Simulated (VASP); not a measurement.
# InP in VASP: one cell, several levels of theory

Aim: gap, levels, forces and stress of zincblende InP, under -1.5 % biaxial strain in the (111) plane, free along [111] at fixed geometry. Runs: PBE, r2SCAN. The results are then set beside those of the unnamed code for the same cell.

Program: VASP 6.6.1. PAW datasets, plane waves. (Simulation; spin polarisation is off.)

### Step 1. Starting point

The cell comes from an earlier relaxation with r2SCAN in another program, then strained, with the atoms relaxed again.

The symmetry is R3m (No. 160, trigonal); a = 4.113 Å, c = 10.324 Å in the conventional setting, 25.21 Å³ an atom. Around In lie 4 P at 2.54–2.55 Å; around P lie 4 In at 2.54–2.55 Å.

As a file:

```cif
data_structure
_symmetry_space_group_name_H-M 'R3m:H'
_symmetry_Int_Tables_number 160
_cell_length_a 4.1130
_cell_length_b 4.1130
_cell_length_c 10.3242
_cell_angle_alpha 90.000
_cell_angle_beta 90.000
_cell_angle_gamma 120.000
_cell_volume 151.25
loop_
_atom_site_label
_atom_site_type_symbol
_atom_site_symmetry_multiplicity
_atom_site_Wyckoff_symbol
_atom_site_fract_x
_atom_site_fract_y
_atom_site_fract_z
_atom_site_occupancy
In1 In 3 a 0.66667 0.33333 0.33195 1
P1 P 3 a 0.66667 0.33333 0.08472 1
```

### Step 2. PBE

The input, INCAR:

```
ENCUT = 520.000000
SIGMA = 0.020000
EDIFF = 1.00e-07
GGA = PE
PREC = Accurate
IBRION = -1
ISIF = 2
ISMEAR = -1
NBANDS = 16
NELM = 120
NSW = 0
LASPH = .TRUE.
LCHARG = .FALSE.
LWAVE = .FALSE.
LREAL = .FALSE.
```

The input, KPOINTS:

```
KPOINTS created by Atomic Simulation Environment
0
Gamma
8 8 8
0 0 0
```

The input, KPOINTS_OPT:

```
special points
6
Reciprocal
0.0000000000 0.0000000000 0.0000000000 1
-0.5000000000 -0.5000000000 0.0000000000 1
-0.3750000000 -0.3750000000 0.2500000000 1
-0.3750000000 0.0000000000 0.3750000000 1
0.0000000000 0.0000000000 0.5000000000 1
-0.5000000000 -0.2500000000 0.2500000000 1
```

The input, POSCAR:

```
In P
 1.0000000000000000
     0.0480302272000000    2.9563295347000000    2.9563295347000000
     2.9563295347000000    0.0480302272000000    2.9563295347000000
     2.9563295347000000    2.9563295347000000    0.0480302272000000
 In  P
   1   1
Cartesian
  0.0082457069808597  0.0082457069808597  0.0082457069808597
  1.4819266171691405  1.4819266171691405  1.4819266171691405
```

The run uses the recommended PBE PAW datasets (18 valence electrons a neutral cell).

Command:

```sh
$ mpirun -np 1 vasp_std
```

Standard output, without the iteration lines:

```text
POSCAR found type information on POSCAR InP
 POSCAR found :  2 types and       2 ions
 LDA part: xc-table for (Slater+PW92), standard interpolation
 POSCAR, INCAR and KPOINTS ok, starting setup
 FFT: planning ... GRIDC
 FFT: planning ... GRID_SOFT
 FFT: planning ... GRID
 WAVECAR not read
 entering main loop
 Start KPOINTS_OPT (optional k-point list driver)
k-point batch [1-6\6]
```

OSZICAR:

```text
N       E                     dE             d eps       ncg     rms          rms(c)
DAV:   1     0.115124961767E+03    0.11512E+03   -0.84432E+03  2080   0.127E+03
DAV:   2    -0.919923916806E+00   -0.11604E+03   -0.11053E+03  2304   0.304E+02
DAV:   3    -0.859031035998E+01   -0.76704E+01   -0.76348E+01  2792   0.763E+01
DAV:   4    -0.878951459817E+01   -0.19920E+00   -0.19915E+00  2560   0.132E+01
DAV:   5    -0.879965093574E+01   -0.10136E-01   -0.10136E-01  3104   0.262E+00    0.567E+00
DAV:   6    -0.840515303395E+01    0.39450E+00   -0.62179E-01  3336   0.129E+01    0.341E+00
DAV:   7    -0.837579749459E+01    0.29356E-01   -0.16296E-01  2944   0.321E+00    0.126E+00
DAV:   8    -0.837617998652E+01   -0.38249E-03   -0.15757E-02  2608   0.148E+00    0.330E-01
DAV:   9    -0.837679672029E+01   -0.61673E-03   -0.13082E-03  2640   0.382E-01    0.155E-01
DAV:  10    -0.837694634036E+01   -0.14962E-03   -0.24961E-04  3208   0.210E-01    0.102E-01
DAV:  11    -0.837702267776E+01   -0.76337E-04   -0.11634E-04  2488   0.951E-02    0.424E-02
DAV:  12    -0.837702205595E+01    0.62182E-06   -0.80141E-06  2544   0.280E-02    0.119E-02
DAV:  13    -0.837702248713E+01   -0.43118E-06   -0.15517E-06  2664   0.615E-03    0.878E-03
DAV:  14    -0.837702261599E+01   -0.12886E-06   -0.18862E-07  2672   0.391E-03    0.264E-03
DAV:  15    -0.837702265337E+01   -0.37379E-07   -0.20329E-08  2008   0.141E-03
   1 F= -.83770227E+01 E0= -.83770227E+01  d E =-.518197E-09
       N       E                     dE             ncg
DAV:   1     0.243674151277E+04   -0.27231E+04      192
DAV:   2     0.176401521593E+04   -0.67273E+03      200
DAV:   3     0.171977545735E+04   -0.44240E+02      280
DAV:   4     0.171866184090E+04   -0.11136E+01      224
DAV:   5     0.171860762726E+04   -0.54214E-01      336
DAV:   6     0.171860718080E+04   -0.44646E-03      224
DAV:   7     0.171860716237E+04   -0.18435E-04      328
DAV:   8     0.171860716219E+04   -0.17809E-06      200
DAV:   9     0.171860716219E+04   -0.28631E-08      240
```

The lines after F= are the extra pass for the points of KPOINTS_OPT, at fixed density; their E is not a total energy.

Parts of OUTCAR:

```text
k-points           NKPTS =     65   k-points in BZ     NKDIM =     65   number of bands    NBANDS=     16

   NELECT =      18.0000    total number of electrons

   dimension x,y,z NGX =    32 NGY =   32 NGZ =   32
   dimension x,y,z NGXF=    64 NGYF=   64 NGZF=   64

  energy-cutoff  :      520.00
  volume of cell :       50.42
      direct lattice vectors                 reciprocal lattice vectors
     0.048030227  2.956329535  2.956329535    -0.173307099  0.170536465  0.170536465
     2.956329535  0.048030227  2.956329535     0.170536465 -0.173307099  0.170536465
     2.956329535  2.956329535  0.048030227     0.170536465  0.170536465 -0.173307099

 k-points in reciprocal lattice and weights: KPOINTS created by Atomic Simulation Env
   0.00000000  0.00000000  0.00000000       0.002
   0.12500000  0.00000000  0.00000000       0.012
   0.25000000  0.00000000  0.00000000       0.012
   0.37500000  0.00000000  0.00000000       0.012
   0.50000000  0.00000000  0.00000000       0.006
   0.12500000  0.12500000 -0.00000000       0.012
   0.25000000  0.12500000  0.00000000       0.023
   0.37500000  0.12500000  0.00000000       0.023
[... 57 more k-points ...]

 E-fermi :   5.5506

 k-point     1 :       0.0000    0.0000    0.0000
  band No.  band energies     occupation
      1      -9.0124      2.00000
      2      -9.0124      2.00000
      3      -9.0110      2.00000
      4      -8.8610      2.00000
      5      -8.8610      2.00000
      6      -6.3334      2.00000
      7       5.0568      2.00000
      8       5.2277      2.00000
      9       5.2277      2.00000
     10       5.8591      0.00000
     11       9.1110      0.00000
     12       9.3540      0.00000
     13       9.3540      0.00000
     14      13.7508      0.00000
     15      14.6201      0.00000
     16      14.6201      0.00000

 k-point     2 :       0.1250    0.0000    0.0000
  band No.  band energies     occupation
      1      -9.0318      2.00000
      2      -9.0047      2.00000
      3      -9.0034      2.00000
      4      -8.8613      2.00000
      5      -8.8606      2.00000
      6      -6.1528      2.00000
      7       3.6727      2.00000
      8       4.8930      2.00000
      9       5.0369      2.00000
     10       6.7794      0.00000
     11       9.4061      0.00000
     12       9.4882      0.00000
     13       9.6222      0.00000
     14      13.9145      0.00000
     15      14.0117      0.00000
     16      14.5413      0.00000

 k-point     3 :       0.2500    0.0000    0.0000
  band No.  band energies     occupation
      1      -9.0764      2.00000
      2      -8.9883      2.00000
      3      -8.9873      2.00000
      4      -8.8596      2.00000
      5      -8.8571      2.00000
      6      -5.6483      2.00000
      7       1.7771      2.00000
      8       4.5228      2.00000
      9       4.6561      2.00000
     10       6.9035      0.00000
     11       9.8642      0.00000
     12      10.0044      0.00000
     13      10.5362      0.00000
     14      13.6250      0.00000
     15      13.8567      0.00000
     16      14.2821      0.00000

 k-point     4 :       0.3750    0.0000    0.0000
  band No.  band energies     occupation
      1      -9.1181      2.00000
      2      -8.9762      2.00000
      3      -8.9753      2.00000
      4      -8.8534      2.00000
      5      -8.8490      2.00000
      6      -4.9722      2.00000
      7       0.1803      2.00000
      8       4.2245      2.00000
      9       4.3456      2.00000
     10       6.6891      0.00000
     11       9.9654      0.00000
     12      10.0282      0.00000
     13      11.8367      0.00000
     14      14.0681      0.00000
     15      14.5411      0.00000
     16      14.8620      0.00000

 k-point     5 :       0.5000    0.0000    0.0000
  band No.  band energies     occupation
      1      -9.1348      2.00000
      2      -8.9727      2.00000
      3      -8.9718      2.00000
      4      -8.8494      2.00000
      5      -8.8442      2.00000
      6      -4.5857      2.00000
      7      -0.5255      2.00000
      8       4.1148      2.00000
      9       4.2308      2.00000
     10       6.5941      0.00000
     11       9.9217      0.00000
     12       9.9685      0.00000
     13      12.2557      0.00000
     14      14.6576      0.00000
     15      15.5837      0.00000
     16      16.0277      0.00000

[... the tables of k-points 6 to 65 left out ...]

  Total        0.9911078      0.9911078      0.9911078     -0.2291024     -0.2291024     -0.2291024
  in kB       31.4961023     31.4961023     31.4961023     -7.2805723     -7.2805723     -7.2805723
  external PRESSURE =      31.4961023 kB  Pullay stress =       0.0000000 kB

 POSITION                                       TOTAL-FORCE (eV/Angst)
 -----------------------------------------------------------------------------------
      0.00825      0.00825      0.00825         0.003842      0.003842      0.003842
      1.48193      1.48193      1.48193        -0.003842     -0.003842     -0.003842
 -----------------------------------------------------------------------------------
    total drift:                               -0.000059     -0.000059     -0.000059

  FREE ENERGIE OF THE ION-ELECTRON SYSTEM (eV)
  ---------------------------------------------------
  free  energy   TOTEN  =        -8.3770226534 eV

  energy  without entropy=       -8.3770226529  energy(sigma->0) =       -8.37702265
```

Hardware: 1 MPI rank of Intel Xeon Platinum 8488C, shared host.

The levels at the points of KPOINTS_OPT are read from vasprun.xml.

Band energies at the special points (eV, zero at the top of v, the last band that the electrons fill by count):

```csv
point,v−1,v,c,c+1
Γ,0.00,0.00,0.63,3.88
X,-2.45,-2.28,1.68,2.24
U,-3.38,-1.91,2.42,4.18
K,-3.32,-2.06,2.19,4.47
L,-1.11,-1.00,1.37,4.69
W,-3.02,-2.94,4.16,4.37
```

The PBE gap is 0.63 eV, direct at Γ. Pressure: 3.15 GPa; the forces vanish within 0.01 eV/Å.

### Step 3. Single point with r2SCAN

The input, INCAR:

```
ENCUT = 520.000000
SIGMA = 0.010000
EDIFF = 1.00e-07
ALGO = Normal
METAGGA = R2SCAN
PREC = Accurate
IBRION = -1
ISIF = 2
ISMEAR = 0
NBANDS = 16
NELM = 120
NSW = 0
LASPH = .TRUE.
LCHARG = .TRUE.
LELF = .TRUE.
LWAVE = .FALSE.
LREAL = .FALSE.
```

KPOINTS is that of step 2.

KPOINTS_OPT is that of step 2.

POSCAR is that of step 2.

Command:

```sh
$ mpirun -np 1 vasp_std
```

Standard output, without the iteration lines:

```text
POSCAR found type information on POSCAR InP
 POSCAR found :  2 types and       2 ions
 -----------------------------------------------------------------------------
|                                                                             |
|                                                                             |
|     You enforced a specific xc type in the INCAR file but a different       |
|     I HOPE YOU KNOW WHAT YOU ARE DOING!                                     |
|                                                                             |
 -----------------------------------------------------------------------------

 LDA part: xc-table for (None), standard interpolation
 POSCAR, INCAR and KPOINTS ok, starting setup
 FFT: planning ... GRIDC
 FFT: planning ... GRID_SOFT
 FFT: planning ... GRID
 WAVECAR not read
 entering main loop
 Start KPOINTS_OPT (optional k-point list driver)
k-point batch [1-6\6]
```

OSZICAR:

```text
N       E                     dE             d eps       ncg     rms          rms(c)
DAV:   1     0.909541407990E+02    0.90954E+02   -0.86078E+03  2080   0.130E+03
DAV:   2    -0.278498035992E+02   -0.11880E+03   -0.11325E+03  2312   0.310E+02
DAV:   3    -0.356691561997E+02   -0.78194E+01   -0.77828E+01  2752   0.784E+01
DAV:   4    -0.358813902806E+02   -0.21223E+00   -0.21217E+00  2624   0.135E+01
DAV:   5    -0.358929661711E+02   -0.11576E-01   -0.11576E-01  3152   0.269E+00    0.751E+00
DAV:   6    -0.322939816041E+02    0.35990E+01   -0.16421E+00  2640   0.285E+01    0.395E+00
DAV:   7    -0.322762658958E+02    0.17716E-01   -0.27521E-01  2624   0.392E+00    0.250E+00
DAV:   8    -0.322850343896E+02   -0.87685E-02   -0.17059E-02  2808   0.118E+00    0.112E+00
DAV:   9    -0.322864274529E+02   -0.13931E-02   -0.22211E-03  2392   0.386E-01    0.102E-01
DAV:  10    -0.322864508370E+02   -0.23384E-04   -0.39018E-04  2808   0.208E-01    0.131E-01
DAV:  11    -0.322864846355E+02   -0.33798E-04   -0.41979E-05  2936   0.509E-02    0.760E-02
DAV:  12    -0.322864802818E+02    0.43537E-05   -0.30291E-05  2584   0.737E-02    0.475E-02
DAV:  13    -0.322864796736E+02    0.60820E-06   -0.27521E-06  2760   0.120E-02    0.255E-02
DAV:  14    -0.322864797357E+02   -0.62071E-07   -0.70368E-08  1984   0.303E-03
   1 F= -.32286480E+02 E0= -.32286480E+02  d E =-.659419E-59
       N       E                     dE             ncg
DAV:   1     0.240285343433E+04   -0.27569E+04      192
DAV:   2     0.171194744448E+04   -0.69091E+03      200
DAV:   3     0.166549039469E+04   -0.46457E+02      272
DAV:   4     0.166427806759E+04   -0.12123E+01      240
DAV:   5     0.166421398299E+04   -0.64085E-01      320
DAV:   6     0.166421328502E+04   -0.69798E-03      248
DAV:   7     0.166421325485E+04   -0.30164E-04      304
DAV:   8     0.166421325448E+04   -0.37095E-06      240
DAV:   9     0.166421325448E+04   -0.59763E-08      232
```

OUTCAR, selected sections:

```text
k-points           NKPTS =     65   k-points in BZ     NKDIM =     65   number of bands    NBANDS=     16

   NELECT =      18.0000    total number of electrons

   dimension x,y,z NGX =    32 NGY =   32 NGZ =   32
   dimension x,y,z NGXF=    64 NGYF=   64 NGZF=   64

  energy-cutoff  :      520.00
  volume of cell :       50.42
      direct lattice vectors                 reciprocal lattice vectors
     0.048030227  2.956329535  2.956329535    -0.173307099  0.170536465  0.170536465
     2.956329535  0.048030227  2.956329535     0.170536465 -0.173307099  0.170536465
     2.956329535  2.956329535  0.048030227     0.170536465  0.170536465 -0.173307099

 k-points in reciprocal lattice and weights: KPOINTS created by Atomic Simulation Env
   0.00000000  0.00000000  0.00000000       0.002
   0.12500000  0.00000000  0.00000000       0.012
   0.25000000  0.00000000  0.00000000       0.012
   0.37500000  0.00000000  0.00000000       0.012
   0.50000000  0.00000000  0.00000000       0.006
   0.12500000  0.12500000 -0.00000000       0.012
   0.25000000  0.12500000  0.00000000       0.023
   0.37500000  0.12500000  0.00000000       0.023
[... 57 more k-points ...]

 E-fermi :   5.1654

 k-point     1 :       0.0000    0.0000    0.0000
  band No.  band energies     occupation
      1      -9.6599      2.00000
      2      -9.6599      2.00000
      3      -9.6570      2.00000
      4      -9.4808      2.00000
      5      -9.4808      2.00000
      6      -6.9933      2.00000
      7       4.8744      2.00000
      8       5.0534      2.00000
      9       5.0534      2.00000
     10       6.1346      0.00000
     11       9.2798      0.00000
     12       9.5287      0.00000
     13       9.5287      0.00000
     14      14.1173      0.00000
     15      14.9160      0.00000
     16      14.9160      0.00000

 k-point     2 :       0.1250    0.0000    0.0000
  band No.  band energies     occupation
      1      -9.6822      2.00000
      2      -9.6514      2.00000
      3      -9.6489      2.00000
      4      -9.4811      2.00000
      5      -9.4803      2.00000
      6      -6.8024      2.00000
      7       3.5407      2.00000
      8       4.7058      2.00000
      9       4.8567      2.00000
     10       6.9872      0.00000
     11       9.5852      0.00000
     12       9.6792      0.00000
     13       9.8077      0.00000
     14      14.1931      0.00000
     15      14.2905      0.00000
     16      14.9271      0.00000

 k-point     3 :       0.2500    0.0000    0.0000
  band No.  band energies     occupation
      1      -9.7329      2.00000
      2      -9.6334      2.00000
      3      -9.6311      2.00000
      4      -9.4794      2.00000
      5      -9.4768      2.00000
      6      -6.2713      2.00000
      7       1.5553      2.00000
      8       4.3222      2.00000
      9       4.4616      2.00000
     10       7.1049      0.00000
     11      10.0565      0.00000
     12      10.1983      0.00000
     13      10.7977      0.00000
     14      13.9029      0.00000
     15      14.1426      0.00000
     16      14.6082      0.00000

 k-point     4 :       0.3750    0.0000    0.0000
  band No.  band energies     occupation
      1      -9.7796      2.00000
      2      -9.6194      2.00000
      3      -9.6171      2.00000
      4      -9.4735      2.00000
      5      -9.4689      2.00000
      6      -5.5639      2.00000
      7      -0.1174      2.00000
      8       4.0111      2.00000
      9       4.1376      2.00000
     10       6.8768      0.00000
     11      10.1455      0.00000
     12      10.2061      0.00000
     13      12.1292      0.00000
     14      14.4211      0.00000
     15      14.8933      0.00000
     16      15.2200      0.00000

 k-point     5 :       0.5000    0.0000    0.0000
  band No.  band energies     occupation
      1      -9.7980      2.00000
      2      -9.6149      2.00000
      3      -9.6127      2.00000
      4      -9.4697      2.00000
      5      -9.4642      2.00000
      6      -5.1620      2.00000
      7      -0.8539      2.00000
      8       3.8963      2.00000
      9       4.0175      2.00000
     10       6.7770      0.00000
     11      10.0927      0.00000
     12      10.1371      0.00000
     13      12.5219      0.00000
     14      15.0977      0.00000
     15      15.9935      0.00000
     16      16.4520      0.00000

[... the tables of k-points 6 to 65 left out ...]

  Total        0.4571496      0.4571496      0.4571496     -0.2454641     -0.2454641     -0.2454641
  in kB       14.5276122     14.5276122     14.5276122     -7.8005270     -7.8005270     -7.8005270
  external PRESSURE =      14.5276122 kB  Pullay stress =       0.0000000 kB

 POSITION                                       TOTAL-FORCE (eV/Angst)
 -----------------------------------------------------------------------------------
      0.00825      0.00825      0.00825        -0.001040     -0.001040     -0.001040
      1.48193      1.48193      1.48193         0.001040      0.001040      0.001040
 -----------------------------------------------------------------------------------
    total drift:                                0.000047      0.000047      0.000047

  FREE ENERGIE OF THE ION-ELECTRON SYSTEM (eV)
  ---------------------------------------------------
  free  energy   TOTEN  =       -32.2864797357 eV

  energy  without entropy=      -32.2864797357  energy(sigma->0) =      -32.28647974
```

Hardware: 1 MPI rank of Intel Xeon Platinum 8488C, shared host.

The levels at the points of KPOINTS_OPT are read from vasprun.xml.

Band energies at the special points (eV, zero at the top of v, the last band that the electrons fill by count):

```csv
point,v−1,v,c,c+1
Γ,0.00,0.00,1.08,4.23
X,-2.55,-2.37,1.92,2.52
U,-3.50,-1.98,2.71,4.54
K,-3.43,-2.14,2.46,4.85
L,-1.16,-1.04,1.72,5.04
W,-3.12,-3.04,4.47,4.77
```

r2SCAN gives a direct gap of 1.08 eV at Γ. The pressure is 1.45 GPa; the forces vanish within 0.01 eV/Å.

Axes a, b and c in the maps are those of this run's conventional cell (a, b, c = 4.113, 4.113, 10.324 Å).

Density in a lattice plane of the grid's cell (edges 4.11 and 10.32 Å, at 0.000 of the third edge), which holds In and P.

Ten even steps from '0' (-0.29 e/Å³) to '9' (12.05 e/Å³):
```
4200000002
0000000000
0000000000
0000000000
0000000000
0000000000
0000000000
0000000000
0000000000
0000000000
0000000000
0000000000
0000000000
0000000000
0000000000
0000000000
0000000000
0000000000
4200000002
9510000015
```
Columns run along the first of these edges and rows up along the second, over one cell in 10 and 20 even steps from the bottom left corner. Atoms in the plane (fractional): In at (1.00, 1.00), P at (1.00, 0.75).

ELF in the same plane.

Ten even steps from ' ' (0.01) to '@' (0.88):
```
  ..--::::::::::--..
==--::..      ..::--
@@@@##==      ==##@@
##%%%%**::  ::**%%%%
..++@@%%--..--%%@@++
**%%@@##::::::##@@%%
##%%##==::::::==##%%
----::..::::::..::--
      ..::::::..    
      ::++**++::    
    ..++##%%##++..  
    ::**##%%##**::  
    ::==========::  
    ..::::::::::..  
      ....::....    
      ..::--::..    
....::==++++++==::..
--::::**######**::::
  ..--==######==--..
..  ----++**++----  
```
Columns run along the first of these edges and rows up along the second, over one cell in 10 and 20 even steps from the bottom left corner. Atoms in the plane (fractional): In at (1.00, 1.00), P at (1.00, 0.75).

Both are smooth fields of the valence electrons: close to the nuclei they are not physical.

The highest ELF values outside the cores: 0.90 on the P–In line, 0.8 Å from P.

### Step 4. Summary

| level | gap (eV) | pressure (GPa) | unnamed code: gap (eV) | unnamed code: pressure (GPa) |
| --- | --- | --- | --- | --- |
| PBE | 0.63 | 3.15 | 0.64 | 3.20 |
| r2SCAN | 1.08 | 1.45 | 1.08 | 1.55 |

**Reading.** The gap spans 0.63 eV (PBE) to 1.08 eV (r2SCAN). Spin-orbit coupling is left out, though the cell holds In (Z = 49); in an element this heavy it can shift bands and gaps by tenths of an eV. At this one volume the pressure spans 1.5 GPa (r2SCAN) to 3.1 GPa (PBE): PBE wants the largest cell and r2SCAN the smallest. The two programs agree on the gap within 0.01 eV, far less than the spread between functionals. Datasets and cutoffs are each program's own.

Wall times with 2 atoms in the input: PBE single point, 55 s; r2SCAN single point, 2.3 min. They ran on one MPI rank of Intel Xeon Platinum 8488C. The times give a sense of scale, and aren't a controlled comparison. The machines were shared, so the times are rough.
